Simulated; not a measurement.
In₃Sb₂N, ordered on the zincblende lattice (I-4m2) with 6 atoms a cell: a single-point calculation (r2SCAN). The cell was relaxed beforehand with r2SCAN.

The input:
```yaml
crystal:
  lattice:
    - [-2.1368155924, 2.1368155924, 8.9684836862]
    - [2.1368155924, -2.1368155924, 8.9684836862]
    - [2.1368155924, 2.1368155924, -8.9684836862]
  atoms:
    - { symbol: "N", position: [0.0, 0.0, 0.0] }
    - { symbol: In, position: [0.5523856465, 0.0523856465, 0.5] }
    - { symbol: Sb, position: [0.652029155, 0.652029155, 0.0] }
    - { symbol: In, position: [0.25, 0.75, 0.5] }
    - { symbol: Sb, position: [0.347970845, 0.347970845, 0.0] }
    - { symbol: In, position: [0.9476143535, 0.4476143535, 0.5] }
kpoints:
  mp_grid: { grid: [8, 8, 8] }
  band_path:
    path:
      - [0.0, 0.0, 0.0]
      - [0.0, 0.0, 0.5]
      - [0.25, 0.25, 0.25]
      - [0.0, 0.5, 0.0]
      - [0.5, 0.5, -0.5]
      - [0.2641917533, 0.7358082467, -0.2641917533]
      - [-0.2641917533, 0.2641917533, 0.2641917533]
      - [-0.0283835065, 0.0283835065, 0.5]
      - [0.5, 0.5, -0.0283835065]
      - [0.2877725779, 0.7122274221, -0.2877725779]
    npoints: 1
hamiltonian:
  xc: r2scan
scf:
  occupations: { method: fermi_dirac, width: 0.02 }
  n_extra_bands: 5
output:
  forces: true
  stress: true
  eigenvalues: true
```

Run as `dft run input.yaml --threads 4 --pin off --max-ram 6451MiB --backend cpu --events-out ev --progress --plain --runs-dir out`. Wall time 21 s on 4 threads of Arm Neoverse V2, on a shared host, load about 0.5 per core; peak host memory 0.93 GiB.

Main lines of the log:
```
scf.n_extra_bands = 5 over 37 filled bands (N_el = 74.0): the run solves 42 bands
Functional definition: r2SCAN
Crystal: 6 atoms, lattice volume = 163.800 Å³
Basis set: ecut = 500 eV, 4137 PW (Γ), FFT grids on a1+a3, a2+a3, a3
Symmetry: 8 space group operations
Space group: I-4m2 (ITA 119)
k-points: 59 of 512 (time reversal used)
Free energy (F): -30217.897281 eV
Internal energy: -30217.895754 eV  (E = F + TS)
E sigma→0 (E₀):  -30217.896517 eV
Entropy (-TS):   -0.001528 eV (-0.255 meV/atom)
Fermi energy:    8.050313 eV
--- Stress (GPa, compression-positive) ---
        0.000446       0.000000       0.000000
        0.000000       0.000446       0.000000
        0.000000       0.000000      -0.003720
  P = ⅓ Tr σ = -0.0009 GPa (-0.009 kbar)
--- Band table (eV; the first three rows and the last of 59) ---
  k-point 0: bands = […, 4.8644, 6.7161, 6.7161, 6.9346, 7.5406, 8.1076, 8.1076, 9.7545, 10.6294, 10.9553, …]
  k-point 1: bands = […, 4.9422, 6.0326, 6.3219, 6.4387, 7.2398, 7.5902, 8.5199, 10.3231, 11.1993, 11.6471, …]
  k-point 2: bands = […, 4.5040, 5.0608, 6.0696, 6.1156, 6.5153, 6.9529, 9.5014, 10.1843, 10.4953, 10.7555, …]
  k-point 58: bands = […, 4.8221, 6.1981, 6.9707, 6.9707, 7.8431, 7.8431, 9.1760, 9.4065, 10.5092, 10.7185, …]
```

The rows of the band table are 0: (0, 0, 0) = Γ, 1: (0, 0, 1/8), 2: (0, 0, 1/4), 58: (-1/2, -1/2, -1/2) = M.

bands.tsv, columns around the gap (it counts bands from 0):
```tsv
# k_distance	band_32	band_33	band_34	band_35	band_36	band_37	band_38	band_39	band_40
# fermi_ev = 8.050313
# [0, 0, 0] at k_distance = 0.000000
# [0, 0, 0.5] at k_distance = 1.039604
# [0.25, 0.25, 0.25] at k_distance = 1.214750
# [0, 0.5, 0] at k_distance = 1.949861
# [0.5, 0.5, -0.5] at k_distance = 2.705549
# [0.2641917533, 0.7358082467, -0.2641917533] at k_distance = 3.398930
# [-0.2641917533, 0.2641917533, 0.2641917533] at k_distance = 3.759027
# [-0.0283835065, 0.0283835065, 0.5] at k_distance = 4.452408
# [0.5, 0.5, -0.0283835065] at k_distance = 4.812506
# [0.2877725779, 0.7122274221, -0.2877725779] at k_distance = 5.509345
# levels_relative_to = fermi_ev
0.000	-1.334	-1.334	-1.116	-0.510	0.057	0.057	1.704	2.579	2.905
1.040	-3.081	-2.894	-2.585	-2.428	-2.344	1.383	1.991	2.407	2.902
1.215	-3.174	-2.639	-2.596	-2.475	-2.455	1.546	2.114	2.297	2.318
1.950	-2.692	-2.312	-1.239	-0.500	-0.354	0.051	1.978	2.777	3.690
2.706	-1.852	-1.080	-1.080	-0.207	-0.207	1.126	1.356	2.459	2.668
3.399	-2.698	-1.844	-1.369	-0.550	-0.300	-0.024	2.028	2.809	3.624
3.759	-2.698	-1.844	-1.369	-0.550	-0.300	-0.024	2.028	2.809	3.624
4.452	-3.061	-2.919	-2.544	-2.447	-2.354	1.433	2.030	2.409	2.927
4.813	-3.061	-2.919	-2.544	-2.447	-2.354	1.433	2.030	2.409	2.927
5.509	-2.727	-1.579	-1.215	-0.632	-0.237	-0.226	2.036	2.953	3.542
```
In order the rows are Γ, X, P, N, M, S, S₀, R, G, M–S (0.90).

r2SCAN gives no gap: the lowest nominally empty band dips 0.28 eV below the top of the last filled one (its bottom at M–S (0.90 of the way from M), the top at Γ), so the cell is a metal or semimetal at this level. Edges are sought over the mesh and the listed points. The mean stress is close to zero (0.00 GPa).

Spin-unpolarised throughout. Whether this structure exists isn't addressed.

No spin-orbit coupling is included; it can move band edges with weight on the heavy atoms by tenths of an eV.
